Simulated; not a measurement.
## Band structure of SiOs

```yaml
crystal:
  lattice:
    - [0.00000, 2.68772, 2.68772]
    - [2.68772, 0.00000, 2.68772]
    - [2.68772, 2.68772, 0.00000]
  atoms:
    - { symbol: Os, position: [0.00000, 0.00000, 0.00000] }
    - { symbol: Si, position: [0.25000, 0.25000, 0.25000] }
```

Atoms are numbered in the order listed.

The cell was built from the zincblende type and relaxed in the same program, and has space group F-43m; it needn't be a known or the stable phase.

Method: DFT, PBE, all-electron LAPW, Dirac equation with spin-orbit coupling.

Sampling and basis: a Γ-centred 11×11×11 k mesh, Fermi–Dirac smearing of 0.03 eV, basis error target 1 meV/atom, no spin polarisation.

Points in fractions of the reciprocal vectors of this cell: Γ (0, 0, 0), X (-0.5, -0.5, 0), U (-0.375, -0.375, 0.25), K (-0.375, 0, 0.375), L (0, 0, 0.5), W (-0.5, -0.25, 0.25). The path joins them by straight lines in the order Γ–X–U–K–Γ–L–W–X; legs that retrace an earlier one aren't tabulated. Energies are in eV from the Fermi level.

Problem. Is there a gap?

Solution. None at this level of theory (metallic, semimetallic, or a small gap that the functional closes).

Problem. List the levels between -20 and 9 eV at the symmetry points.

Solution. 
Γ: -9.71 (×2), -3.30 (×4), -2.93 (×2), -0.79 (×4), 6.66 (×2), 7.22 (×2), 7.71 (×4), 8.69 (×2)
X: -6.83 (×2), -4.70 (×2), -1.69 (×2), -1.43 (×2), -0.98 (×2), -0.01 (×2), 0.09 (×2), 1.69 (×2), 1.92 (×2), 8.36 (×2)
U: -6.99, -6.84, -4.09, -4.04, -2.28, -2.16, -2.06, -1.77, -1.67, -1.47, -0.68, -0.32, 0.51, 0.59, 1.87, 2.30, 3.14, 3.33, 8.50, 8.55
K: -6.99, -6.84, -4.09, -4.04, -2.28, -2.16, -2.06, -1.77, -1.67, -1.47, -0.68, -0.32, 0.51, 0.59, 1.87, 2.30, 3.14, 3.33, 8.50, 8.55
L: -7.69 (×2), -3.70 (×2), -3.03 (×2), -2.53 (×2), -0.85 (×2), -0.16 (×2), 0.17 (×2), 4.61 (×2), 5.02 (×2), 6.87 (×2)
W: -6.93, -6.75, -3.65, -3.49, -3.12, -3.09, -2.20, -1.95, -0.87, -0.70, -0.52, -0.12, -0.07, 0.12, 1.71, 1.74, 3.14, 3.59

Cost: the run behind this (2 atoms in its input) took 4.1 min of wall time on one thread (processor not recorded). The program was a development build.
